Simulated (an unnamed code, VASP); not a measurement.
# Ga7H4N7 (armchair GaN ribbon N=7 H edges): VASP beside the unnamed code

Aim: how closely do two programs agree when they are given the same cell, functional and k mesh? The cell is taken from a series of runs on this material, whose earlier steps may have relaxed, scaled, displaced or heated it; both programs get it as it stands.

Program: the unnamed code. Level of theory: plane waves, with VASP 6.6.1 beside it; PBE. Results are calculated unless marked as measured.

### 1. The structure

The cell holds 18 atoms: 7 Ga, 7 N and 4 H. Its edges and angles: a = 19.263 Å, b = 7.000 Å, c = 5.571 Å, α = 90.0°, β = 90.0°, γ = 90.0°. Vacuum lies along a and b. The structure's axis is c.

Structure file:

```xyz
18
Lattice="19.2630 0.0000 0.0000 0.0000 7.0000 0.0000 0.0000 0.0000 5.5710" Properties=species:S:1:pos:R:3
Ga    4.7907    3.5000    5.5536
Ga    8.0243    3.5000    0.0231
Ga   11.2387    3.5000    0.0231
Ga   14.4723    3.5000    5.5536
Ga    6.4316    3.5000    2.8128
Ga    9.6315    3.5000    2.8078
Ga   12.8314    3.5000    2.8128
N     4.8844    3.5000    1.8129
N     8.0294    3.5000    1.8775
N    11.2336    3.5000    1.8775
N    14.3786    3.5000    1.8129
N     6.4144    3.5000    4.6653
N     9.6315    3.5000    4.6643
N    12.8486    3.5000    4.6653
H     4.0062    3.5000    2.3289
H    15.2568    3.5000    2.3289
H     3.4350    3.5000    4.7889
H    15.8280    3.5000    4.7889
```

### 2. VASP: single point, PBE

With cell and atoms fixed, the geometry can't cause a difference; cores, projectors, grids and the points listed under the comparison can.

Lines of VASP's logs that name or quote its potential files are left out.

INCAR

```
SYSTEM = Ga7H4N7
PREC = Accurate
ENCUT = 520
EDIFF = 1E-06
NELM = 120
ISMEAR = -1
SIGMA = 0.05
LREAL = .FALSE.
ALGO = Normal
GGA = PE
NBANDS = 83
LORBIT = 11
LWAVE = .FALSE.
LCHARG = .FALSE.
ISIF = 2
LASPH = .TRUE.
GGA_COMPAT = .FALSE.
EFERMI = MIDGAP
KPAR = 4
```

POSCAR

```
Ga7H4N7
1.0
   19.2630000000      0.0000000000      0.0000000000
    0.0000000000      7.0000000000      0.0000000000
    0.0000000000      0.0000000000      5.5710239946
Ga N H
7 7 4
Direct
    0.2486983100      0.5000000000      0.9968810780
    0.4165634010      0.5000000000      0.0041413970
    0.5834365990      0.5000000000      0.0041413970
    0.7513016900      0.5000000000      0.9968810780
    0.3338856440      0.5000000000      0.5049021460
    0.5000000000      0.5000000000      0.5040045070
    0.6661143560      0.5000000000      0.5049021460
    0.2535647040      0.5000000000      0.3254180610
    0.4168322920      0.5000000000      0.3370069370
    0.5831677080      0.5000000000      0.3370069370
    0.7464352960      0.5000000000      0.3254180610
    0.3329899720      0.5000000000      0.8374299050
    0.5000000000      0.5000000000      0.8372483390
    0.6670100280      0.5000000000      0.8374299050
    0.2079726290      0.5000000000      0.4180441320
    0.7920273710      0.5000000000      0.4180441320
    0.1783225400      0.5000000000      0.8596039740
    0.8216774600      0.5000000000      0.8596039740
```

KPOINTS

```
Automatic mesh
0
Gamma
1 1 15
0 0 0
```

PAW data sets: Ga_d, N and H (PBE family, release 64).

Command:

```sh
$ mpirun -np 4 vasp_std
```

Numbers of over 12 decimals in the logs are rounded to 6 here.

The program printed:

```text
[banner, memory and clock lines left out]
running    4 mpi-ranks, on    1 nodes
 distrk:  each k-point on    1 cores,    4 groups
 distr:  one band on    1 cores,    1 groups

 POSCAR found type information on POSCAR GaN H
 POSCAR found :  3 types and      18 ions
|                                                                             |
|               ----> ADVICE to this user running VASP <----                  |
|                                                                             |
|     You have a (more or less) 'large supercell' and for larger cells it     |
|     might be more efficient to use real-space projection operators.         |
|     Therefore, try LREAL= Auto in the INCAR file.                           |
|     Mind: For very accurate calculation, you might also keep the            |
|     reciprocal projection scheme (i.e. LREAL=.FALSE.).                      |
|                                                                             |

 LDA part: xc-table for (Slater+PW92), standard interpolation
 POSCAR, INCAR and KPOINTS ok, starting setup
 FFT: planning ... GRIDC
 FFT: planning ... GRID_SOFT
 FFT: planning ... GRID
 WAVECAR not read
 entering main loop
       N       E                     dE             d eps       ncg     rms          rms(c)
DAV:   1     0.124595469386E+04    0.12460E+04   -0.56427E+04  1352   0.163E+03
DAV:   2     0.168531204893E+03   -0.10774E+04   -0.10228E+04  1656   0.402E+02
DAV:   3    -0.839943301025E+02   -0.25253E+03   -0.24749E+03  1656   0.186E+02
DAV:   4    -0.114322996532E+03   -0.30329E+02   -0.30008E+02  1824   0.631E+01
DAV:   5    -0.115338147392E+03   -0.10152E+01   -0.10103E+01  1880   0.126E+01    0.241E+01
DAV:   6    -0.933286235987E+02    0.22010E+02   -0.72337E+01  2392   0.616E+01    0.726E+00
DAV:   7    -0.940763429935E+02   -0.74772E+00   -0.13384E+01  1508   0.142E+01    0.645E+00
DAV:   8    -0.937020657498E+02    0.37428E+00   -0.20645E+00  2016   0.140E+01    0.206E+00
DAV:   9    -0.934961060118E+02    0.20596E+00   -0.66369E-01  1904   0.851E+00    0.855E-01
DAV:  10    -0.935190372320E+02   -0.22931E-01   -0.15650E-01  1522   0.287E+00    0.507E-01
DAV:  11    -0.935295994557E+02   -0.10562E-01   -0.41950E-02  1754   0.410E+00    0.203E-01
DAV:  12    -0.935324854201E+02   -0.28860E-02   -0.15848E-02  1724   0.127E+00    0.165E-01
DAV:  13    -0.935338419821E+02   -0.13566E-02   -0.46504E-03  1762   0.745E-01    0.923E-02
DAV:  14    -0.935340881722E+02   -0.24619E-03   -0.18883E-03  1704   0.397E-01    0.546E-02
[...]
DAV:  19    -0.935358763718E+02   -0.31271E-03   -0.27596E-05  1624   0.485E-02    0.455E-03
DAV:  20    -0.935359988183E+02   -0.12245E-03   -0.12353E-05  1376   0.179E-02    0.233E-03
DAV:  21    -0.935360199005E+02   -0.21082E-04   -0.75711E-06  1197   0.226E-02    0.231E-03
DAV:  22    -0.935360210408E+02   -0.11403E-05   -0.10862E-06  1152   0.117E-02    0.138E-03
DAV:  23    -0.935360260226E+02   -0.49819E-05   -0.66497E-07   962   0.566E-03    0.663E-04
DAV:  24    -0.935360283088E+02   -0.22861E-05   -0.35447E-07   981   0.670E-03    0.519E-04
DAV:  25    -0.935360304253E+02   -0.21165E-05   -0.49688E-07  1029   0.363E-03    0.366E-04
DAV:  26    -0.935360308031E+02   -0.37776E-06   -0.12957E-07  1040   0.255E-03
   1 F= -.93536031E+02 E0= -.93536031E+02  d E =-.492491E-11
```

OUTCAR, selected parts (step 2):

```text
ion  position               nearest neighbor table
   1  0.249  0.500  0.997-  17 1.56   8 1.83  12 1.85
   2  0.417  0.500  0.004-   9 1.85  13 1.86  12 1.86
   3  0.583  0.500  0.004-  10 1.85  13 1.86  14 1.86
   4  0.751  0.500  0.997-  18 1.56  11 1.83  14 1.85
   5  0.334  0.500  0.505-   8 1.84   9 1.85  12 1.85
   6  0.500  0.500  0.504-   9 1.85  10 1.85  13 1.86
   7  0.666  0.500  0.505-  11 1.84  10 1.85  14 1.85
   8  0.254  0.500  0.325-  15 1.02   1 1.83   5 1.84
   9  0.417  0.500  0.337-   5 1.85   6 1.85   2 1.85
  10  0.583  0.500  0.337-   7 1.85   6 1.85   3 1.85
  11  0.746  0.500  0.325-  16 1.02   4 1.83   7 1.84
  12  0.333  0.500  0.837-   1 1.85   5 1.85   2 1.86
  13  0.500  0.500  0.837-   6 1.86   3 1.86   2 1.86
  14  0.667  0.500  0.837-   4 1.85   7 1.85   3 1.86
  15  0.208  0.500  0.418-   8 1.02
  16  0.792  0.500  0.418-  11 1.02
  17  0.178  0.500  0.860-   1 1.56
  18  0.822  0.500  0.860-   4 1.56

  LATTYP: Found a simple orthorhombic cell.
 ALAT       =     5.5710239946
 B/A-ratio  =     1.2565014990
 C/A-ratio  =     3.4577126249

 Subroutine GETGRP returns: Found  4 space group operations
 (whereof  4 operations were pure point group operations)

The static configuration has the point symmetry C_2v.

 Found      8 irreducible k-points:

   k-points           NKPTS =      8   k-points in BZ     NKDIM =      8   number of bands    NBANDS=     83

   dimension x,y,z NGX =   144 NGY =   54 NGZ =   42
   dimension x,y,z NGXF=   288 NGYF=  108 NGZF=   84

   ENCUT  =  520.0 eV  38.22 Ry    6.18 a.u.  35.82 13.02 10.36*2*pi/ulx,y,z

   NELECT =     130.0000    total number of electrons

 k-points in reciprocal lattice and weights: Automatic mesh
   0.00000000  0.00000000  0.00000000       0.067
   0.00000000  0.00000000  0.06666667       0.133
   0.00000000  0.00000000  0.13333333       0.133
   0.00000000  0.00000000  0.20000000       0.133
   0.00000000  0.00000000  0.26666667       0.133
   0.00000000  0.00000000  0.33333333       0.133
   0.00000000  0.00000000  0.40000000       0.133
   0.00000000  0.00000000  0.46666667       0.133

 average (electrostatic) potential at core
       1 -71.9063       2 -71.8059       3 -71.8059       4 -71.9063       5 -71.7873
       6 -71.7778       7 -71.7873       8 -70.1793       9 -70.0698      10 -70.0698
      11 -70.1793      12 -70.1088      13 -70.0886      14 -70.1088      15 -40.8304
      16 -40.8304      17 -38.3088      18 -38.3088

 E-fermi :  -1.7705

 k-point     1 :       0.0000    0.0000    0.0000
  band No.  band energies     occupation
    ...
     61      -3.6068      2.00000
     62      -3.4790      2.00000
     63      -3.2900      2.00000
     64      -3.1194      2.00000
     65      -3.0830      2.00000
     66      -0.4580      0.00000
     67       0.5865      0.00000
     68       1.4196      0.00000
     69       1.4499      0.00000
     70       1.4763      0.00000
    ...

 k-point     2 :       0.0000    0.0000    0.0667
  band No.  band energies     occupation
    ...
     61      -3.6601      2.00000
     62      -3.4764      2.00000
     63      -3.3250      2.00000
     64      -3.1461      2.00000
     65      -3.0955      2.00000
     66      -0.4116      0.00000
     67       0.5958      0.00000
     68       1.4189      0.00000
     69       1.4482      0.00000
     70       1.4805      0.00000
    ...

 k-point     3 :       0.0000    0.0000    0.1333
  band No.  band energies     occupation
    ...
     61      -3.8042      2.00000
     62      -3.4694      2.00000
     63      -3.4254      2.00000
     64      -3.2232      2.00000
     65      -3.1327      2.00000
     66      -0.2812      0.00000
     67       0.6275      0.00000
     68       1.4152      0.00000
     69       1.4405      0.00000
     70       1.4847      0.00000
    ...

  Total       -0.4930371      0.8425775     -0.5267238      0.0000000      0.0000000      0.0000000
  in kB       -1.0515579      1.7970637     -1.1234055      0.0000000      0.0000000      0.0000000
  external PRESSURE =      -0.1259666 kB  Pullay stress =       0.0000000 kB

  energy-cutoff  :      520.00
  volume of cell :      751.20
      direct lattice vectors                 reciprocal lattice vectors
    19.263000000  0.000000000  0.000000000     0.051912994  0.000000000  0.000000000
     0.000000000  7.000000000  0.000000000     0.000000000  0.142857143  0.000000000
     0.000000000  0.000000000  5.571023995     0.000000000  0.000000000  0.179500214

 POSITION                                       TOTAL-FORCE (eV/Angst)
 -----------------------------------------------------------------------------------
      4.79068      3.50000      5.55365        -0.007123      0.000000      0.007494
      8.02426      3.50000      0.02307         0.001316     -0.000000      0.002505
     11.23874      3.50000      0.02307        -0.001316     -0.000000      0.002505
     14.47232      3.50000      5.55365         0.007123      0.000000      0.007494
      6.43164      3.50000      2.81282        -0.006354     -0.000000     -0.011425
      9.63150      3.50000      2.80782         0.000000     -0.000000     -0.005748
     12.83136      3.50000      2.81282         0.006354     -0.000000     -0.011425
      4.88442      3.50000      1.81291         0.011791     -0.000000      0.001546
      8.02944      3.50000      1.87747         0.001296     -0.000000      0.002473
     11.23356      3.50000      1.87747        -0.001296     -0.000000      0.002473
     14.37858      3.50000      1.81291        -0.011791     -0.000000      0.001546
      6.41439      3.50000      4.66534        -0.000579      0.000000     -0.004033
      9.63150      3.50000      4.66433         0.000000     -0.000000     -0.000125
     12.84861      3.50000      4.66534         0.000579      0.000000     -0.004033
      4.00618      3.50000      2.32893         0.004665     -0.000000     -0.009021
     15.25682      3.50000      2.32893        -0.004665     -0.000000     -0.009021
      3.43503      3.50000      4.78887         0.023669     -0.000000      0.013398
     15.82797      3.50000      4.78887        -0.023669     -0.000000      0.013398
 -----------------------------------------------------------------------------------
    total drift:                                0.000000     -0.000000      0.001167

  FREE ENERGIE OF THE ION-ELECTRON SYSTEM (eV)
  ---------------------------------------------------
  free  energy   TOTEN  =       -93.5360308031 eV

  energy  without entropy=      -93.5360308031  energy(sigma->0) =      -93.53603080

 total charge
# of ion       s       p       d       tot
------------------------------------------
    1        0.866   0.909  10.099  11.874
    2        0.834   0.892  10.153  11.879
    3        0.834   0.892  10.153  11.879
    4        0.866   0.909  10.099  11.874
    5        0.834   0.909  10.157  11.900
    6        0.835   0.899  10.156  11.890
    7        0.834   0.909  10.157  11.900
    8        1.212   2.610   0.000   3.822
    9        1.218   2.514   0.000   3.732
   10        1.218   2.514   0.000   3.732
   11        1.212   2.610   0.000   3.822
   12        1.218   2.512   0.000   3.730
   13        1.219   2.508   0.000   3.727
   14        1.218   2.512   0.000   3.730
   15        0.634   0.086   0.000   0.720
   16        0.634   0.086   0.000   0.720
   17        0.536   0.010   0.000   0.545
   18        0.536   0.010   0.000   0.545
--------------------------------------------------
tot         16.759  24.289  70.974 112.022

[... 3 further parts left out ...]
```

### 3. The unnamed code: single point, PBE

The unnamed code runs on its default PAW (the set named soft_2) files.

The same cell, functional, mesh and smearing now go to the unnamed code, which takes its cutoff from its data sets.

input.yaml

```yaml
crystal:
  lattice:
    - [19.263, 0.0, 0.0]
    - [0.0, 7.0, 0.0]
    - [0.0, 0.0, 5.5710239946]
  atoms:
    - { symbol: Ga, position: [0.24869831, 0.5, 0.996881078] }
    - { symbol: Ga, position: [0.416563401, 0.5, 0.004141397] }
    - { symbol: Ga, position: [0.583436599, 0.5, 0.004141397] }
    - { symbol: Ga, position: [0.75130169, 0.5, 0.996881078] }
    - { symbol: "N", position: [0.253564704, 0.5, 0.325418061] }
    - { symbol: "N", position: [0.416832292, 0.5, 0.337006937] }
    - { symbol: "N", position: [0.583167708, 0.5, 0.337006937] }
    - { symbol: "N", position: [0.746435296, 0.5, 0.325418061] }
    - { symbol: H, position: [0.207972629, 0.5, 0.418044132] }
    - { symbol: H, position: [0.792027371, 0.5, 0.418044132] }
    - { symbol: Ga, position: [0.333885644, 0.5, 0.504902146] }
    - { symbol: Ga, position: [0.5, 0.5, 0.504004507] }
    - { symbol: Ga, position: [0.666114356, 0.5, 0.504902146] }
    - { symbol: "N", position: [0.332989972, 0.5, 0.837429905] }
    - { symbol: "N", position: [0.5, 0.5, 0.837248339] }
    - { symbol: "N", position: [0.667010028, 0.5, 0.837429905] }
    - { symbol: H, position: [0.17832254, 0.5, 0.859603974] }
    - { symbol: H, position: [0.82167746, 0.5, 0.859603974] }
kpoints:
  mp_grid: { grid: [1, 1, 15] }
  band_path: { path: ["Γ", Z], npoints: 90 }
scf:
  occupations: { method: fermi_dirac, width: 0.05 }
hamiltonian:
  xc: pbe
output:
  dos: { e_range: [-5, 4] }
  write_potential: true
  write_density: true
  volumetric_format: npy
```

Command:

```sh
$ dft run input.yaml --threads 4 --pin off --max-ram 16384MiB --backend cpu --events-out ev --progress --plain --runs-dir out
```

The program printed:

```text
Engine: dft, aarch64-unknown-linux-gnu
Pseudopotentials: kind: paw
Pseudopotential: Ga, paw, valence charge 13, recommended cutoff 420 eV (normal), Ga.paw
Pseudopotential: N, paw, valence charge 5, recommended cutoff 420 eV (normal), N.paw
Pseudopotential: H, paw, valence charge 1, recommended cutoff 420 eV (normal), H.paw
Functional definition: PBE
  parameter kappa = 0.804
  parameter beta = 0.066725
  exchange = pbe_x(kappa = kappa, mu = beta*pi^2/3)
  correlation = pbe_c(beta = beta)
Crystal: 18 atoms, lattice volume = 751.202 Å³
Basis set: ecut = 420 eV, 14681 PW (Γ)
Bands: 83, of which v1, the nominal top of the filled ones, is band 65 counted from 1 (64 counted from 0)
Symmetry: 4 space group operations
Space group: Pmm2 (ITA 25), of the structure as read, at distance tolerance 9.1e-5 Å
k-points: 8 of 15 (time reversal used)
Non-local potential: Ga, projectors of the file, l = 0: 2, l = 1: 2, l = 2: 3, l = 3: 1
Non-local potential: N, projectors of the file, l = 0: 2, l = 1: 2, l = 2: 1
Non-local potential: H, projectors of the file, l = 0: 2, l = 1: 1
PAW form: soft (Blöchl's): semilocal exchange-correlation on the pseudo side does not see the compensation charge
PAW one-centre angular grid: Ga, 590 points (default); XC on 64 Gauss nodes
PAW one-centre angular grid: N, 110 points (default); XC on 64 Gauss nodes
PAW one-centre angular grid: H, 110 points (default); XC on 64 Gauss nodes
Initial density: superposition of atomic densities (neutral atoms: chi_scale 0, normalization atom), corrected by the library's trained network
Initial wavefunctions: pseudopotential atomic-orbital guess
Functional: x = pbe(κ = 0.804, μ = 0.219515), c = pbe(β = 0.066725)
SCF iter   1: F=—  HF=-29233.711366 eV  |F-HF|=—  |Δ(HF+E_count)|=         —  Δρ=2.10e-3  dr2=2.66e-2  ethr=1.77e-3  ⟨swp⟩=6.2  Hψ=2913  notcnv=0  defer=8
preconditioner: auto → Resta (q_TF=auto, 2.037 Å⁻¹)  ε∞=2.1  [insulator: Δε(μ)=2.563 eV  Ē_g=14.822 eV  σ=0.050 eV  W_gap=1.00  n_scr=102 (ndim 8)  ℏωp=15.4 eV  f_vac=0.632  D(μ)=0.00/eV (n_scr^D=0)  ε∞_Penn≈2.1  vacuum switching on, ρ_ref=1.6e-2 e/Å³]
SCF iter   2: F=—  HF=-29233.723036 eV  |F-HF|=—  |Δ(HF+E_count)|=   1.17e-2  Δρ=9.31e-4  dr2=5.34e-3  ethr=2.05e-5  ⟨swp⟩=2.0  Hψ=1004  notcnv=0  defer=92
SCF iter   3: F=—  HF=-29233.727584 eV  |F-HF|=—  |Δ(HF+E_count)|=   4.55e-3  Δρ=5.11e-4  dr2=1.51e-3  ethr=4.11e-6  ⟨swp⟩=2.0  Hψ=868  notcnv=0  defer=92
SCF iter   4: F=—  HF=-29233.728477 eV  |F-HF|=—  |Δ(HF+E_count)|=   8.93e-4  Δρ=1.46e-4  dr2=1.96e-4  ethr=1.17e-6  ⟨swp⟩=2.0  Hψ=1144  notcnv=0  defer=92
SCF iter   5: F=—  HF=-29233.728486 eV  |F-HF|=—  |Δ(HF+E_count)|=   8.97e-6  Δρ=6.95e-5  dr2=3.91e-5  ethr=1.51e-7  ⟨swp⟩=2.0  Hψ=1080  notcnv=0  defer=92
SCF iter   6: F=—  HF=-29233.728458 eV  |F-HF|=—  |Δ(HF+E_count)|=   2.80e-5  Δρ=2.11e-5  dr2=2.57e-6  ethr=3.01e-8  ⟨swp⟩=2.0  Hψ=847  notcnv=0  defer=92
SCF iter   7: F=—  HF=-29233.728463 eV  |F-HF|=—  |Δ(HF+E_count)|=   5.30e-6  Δρ=7.06e-6  dr2=3.11e-7  ethr=1.97e-9  ⟨swp⟩=2.0  Hψ=1092  notcnv=0  defer=92
SCF iter   8: F=-29233.728464 eV  HF=-29233.728464 eV  |F-HF|=3.66e-8  |Δ(HF+E_count)|=   2.13e-7  Δρ=1.83e-6  dr2=2.05e-8  ethr=7.69e-11  ⟨swp⟩=12.6  Hψ=2816  notcnv=0
SCF 1 converged in 8 iterations: F = -29233.728464 eV  dr2 = 2.05e-8
  greatest PAW one-centre occupation: 0.996 electrons in one spin orbital (limit 2), on the Ga atom at site 0 (counted from 0), in its partial waves of l = 2
NSCF: frozen V_eff on 91 k-points
WARN: The output density's exchange-correlation potential varies sharply where the density is thin. Do not read a vacuum level from v_tot or v_xc, or from such a field of the output density. On a cell that repeats whose density bears no net charge and no dipole along the vacuum's axis use v_es (v_loc + v_h of the components); under efield.dipole_correction with no amplitude use v_es + v_field, which holds any externa [...]
SCF converged after 8 iterations
Free energy (F): -29233.728464 eV
Harris-Foulkes:  -29233.728464 eV  (|F-HF|=3.66e-8)
Internal energy: -29233.728464 eV  (E = F + TS)
E sigma→0 (E₀):  -29233.728464 eV
Fermi energy:    -0.805157 eV
--- Per-component energies (eV) ---
  E_band       = -1516.438948
  E_kinetic    = 1767.502790
  E_local      = -48919.357276  (includes V_loc(G=0)·N_el)
  E_nonlocal   = 3313.151468
  E_hartree    = 23164.947935
  E_xc         = -929.296559
  E_vxc        = -972.340621  (∫ρ·V_xc dr)
  E_paw        = -14827.855261  (= ΣΔE_a)
  E_vpaw       = -3035.289653  (= ΣTr[D̂ρ^β])
  E_aug_tail   = -0.005313  (compensation charges beyond the density's cutoff)
  E_ewald      = 7197.183751
  E_smearing   = -0.000000  (= −TS)
  E_closure    = -0.000000  (closes the sum)
  Σ components = -29233.728464   (vs F -29233.728464, Δ=0.00e0)
--- Band table (eV; the first three rows and the last of 8) ---
  k-point 0: bands = [... 61 lower, -2.5357, -2.3477, -2.1771, -2.1402, 0.4823, 1.5279, 2.3787, 2.4084, ... 14 higher]
  k-point 1: bands = [... 61 lower, -2.5330, -2.3825, -2.2036, -2.1528, 0.5287, 1.5372, 2.3779, 2.4065, ... 14 higher]
  k-point 2: bands = [... 61 lower, -2.5260, -2.4827, -2.2805, -2.1898, 0.6594, 1.5692, 2.3740, 2.3986, ... 14 higher]
  k-point 7: bands = [... 61 lower, -3.1140, -2.7924, -2.6460, -2.4633, 1.9116, 2.1764, 2.2612, 2.2713, ... 14 higher]
```

Run time: 96 s. Hardware: 4 threads of Arm Neoverse V2, shared host; peak memory 3.4 GiB.

### 4. Comparison

Known differences besides the potentials themselves: the cutoff is 420 eV in the unnamed code and 520 eV in VASP. Total energies have different zeros and are not compared.

The two programs side by side:

```csv
quantity,unnamed code,VASP,difference
gap on the k mesh (eV),2.623,2.625,-0.002
```

A gap on the mesh is an upper bound, since the band edges may lie between its points.

### 5. Results

```json
{"difference in gap on the k mesh (single point, PBE)": "-0.0025 eV"}
```

**Reading.** The difference in gap on the k mesh is -0.0025 eV (single point, PBE), within the 0.08 eV picked in this series as the mark of a large difference. VASP runs on this material, other cells and data sets included, that failed, so that no pair exists: relaxation of the atoms, PBE (timeout). How closely two codes agree says nothing of how well the functional describes the real material.

[Lines on the potential files, build, host, timing and source positions are cut from VASP's logs without a mark.]

[Logs are printed without paths, hosts, clocks, repeated set-up lines and the standing remarks that a program may print on its own settings, such as how far it seeks lower states.]

[Hosts, paths, dates, database ids (printed as entryN), source tags and the programs' standing remarks are cut or masked in the printed files.]

[VASP runs that did not converge can be left out without a line of their own.]
